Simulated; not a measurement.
Relaxed sheet of MgIBr (a trial structure of the 1H type), cell area A = 13.146 Å²:

```
CELL_PARAMETERS angstrom
3.89614 0.00000 0.00000
-1.94807 3.37415 0.00000
0.00000 0.00000 32.00000
ATOMIC_POSITIONS crystal
Mg 0.00000 0.00000 0.50277
Br 0.33333 0.66667 0.55346
I 0.33333 0.66667 0.44377
```

Computed with DFT PBE+D3(BJ), scalar-relativistic, plane waves, PAW. Cutoff 420 eV; k points 9×9×1 on the computed 3-atom cell (Γ-centred); Gaussian smearing, width 0.02 eV; no spin polarisation. The sheet is isolated along c (Coulomb cut-off).

Under biaxial strain, atoms relaxed, stress positive in compression; ΔE is the free energy at this smearing, of which the stress is the derivative:

```csv
strain (%),σxx (N/m),σyy (N/m),ΔE (meV/cell),thickness (Å)
-2,1.264,1.264,19.68,3.531
+2,-1.060,-1.060,18.33,3.492
```

(1) Which in-plane elastic constants follow from the stresses?

(2) Do the energies agree?

(3) The unstrained thickness between the outer atoms is 3.510 Å. How does it respond?

(4) The gap on the k mesh is 2.668 eV at −2 %, 2.695 eV unstrained and 2.693 eV at +2 %. What is its slope?

## Answers

(1) With εxx = εyy = ε the tension along x is (C11 + C12)ε. The central difference gives C11 + C12 = (1.264 − (-1.060))/0.04 = 58.1 N/m and C22 + C12 = 58.1 N/m. The layer modulus for a change of area, (C11 + C22 + 2C12)/4, is 29.0 N/m.

(2) The second difference [ΔE(−ε) + ΔE(+ε)]/(A·ε²) = (19.68 + 18.33) meV/(13.146 Å² × 0.0004) × 16.02 N/m per eV/Å² = 115.8 N/m should equal C11 + C22 + 2C12 = 116.2 N/m; they differ by 0.3 %, so the two routes agree. The stress in compression and in tension differ in size because of the third-order constants.

(3) d ln t/dε = (3.492 − 3.531)/(3.510 × 0.04) = -0.28: the sheet thins as it is stretched, as its bonds turn towards the plane.

(4) On the stretched side -1 meV a percent, on the compressed side 13 meV a percent.

Wall time of the runs with 3 atoms in the input, where recorded: PBE+D3(BJ) cell relaxation, 19 s; PBE+D3(BJ) relaxation (5 runs), 35 to 40 s each. They ran on one thread (processor not recorded). Each time covers all that its run computed. The program was a development build.
